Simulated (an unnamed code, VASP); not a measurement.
Two plane-wave programs on H10CO5

```
O H C
1.0
     5.65665    0.00000    0.00000
     0.00000    5.65665    0.00000
     0.00000    0.00000    5.65665
O H C
5 10 1
Direct
  0.01588 0.97021 0.79986
  0.88446 0.32637 0.49748
  0.22919 0.57638 0.24933
  0.79378 0.84174 0.32831
  0.59260 0.65339 0.90360
  0.06800 0.88669 0.65843
  0.86706 0.88946 0.83811
  0.92688 0.22605 0.63468
  0.80431 0.46470 0.56060
  0.12335 0.70921 0.21399
  0.12062 0.46040 0.32365
  0.75165 0.00835 0.34152
  0.68896 0.77422 0.20820
  0.25632 0.55342 0.81169
  0.45646 0.32289 0.95196
  0.42909 0.51075 0.89750
```

Alike in both runs: functional PBE; k mesh 1 × 1 × 1; occupations fermi-dirac, width 0.02 eV; no spin polarisation.

The unnamed code relaxed the structure, and its values are those at the end. VASP's run is a single point on that final structure, the one shown.

```csv
,VASP,unnamed code
version,VASP 6.6.1,unnamed code
potentials or method,"VASP PAW PBE potentials, release 64 (O, H, C)","scalar-relativistic, plane waves, PAW"
plane-wave cutoff (eV),520,420
valence electrons in the cell,44,44
```

```tsv
	VASP	unnamed code	unnamed code less VASP
rms of the force components (eV/Å)	0.112	0.054	-0.0580
```

With one functional, cell and mesh, what is left measures potentials, basis and numerics.

Caveats: the standard files for N, O and F lose accuracy on very short bonds. PBE gaps usually lie below the measured ones, often by a third to a half.

How long it took:

|  | unnamed code | VASP |
| --- | --- | --- |
| wall time | 12 s | not given |
| run on | 1 thread | 1 core |
| processor | Arm Neoverse V2 | AMD EPYC 7R13 (Zen 3) |
| launch command | `dft run input.yaml --threads 1 --pin off --max-ram 3072MiB --backend cpu --events-out ev --progress --plain --runs-dir out` | `mpirun -np 1 vasp_gam > vasp.out` |

Each run was timed once on a host shared with other jobs, which can slow it. The unnamed code's time covers its whole relaxation, of 14 steps. The unnamed code was a development build.
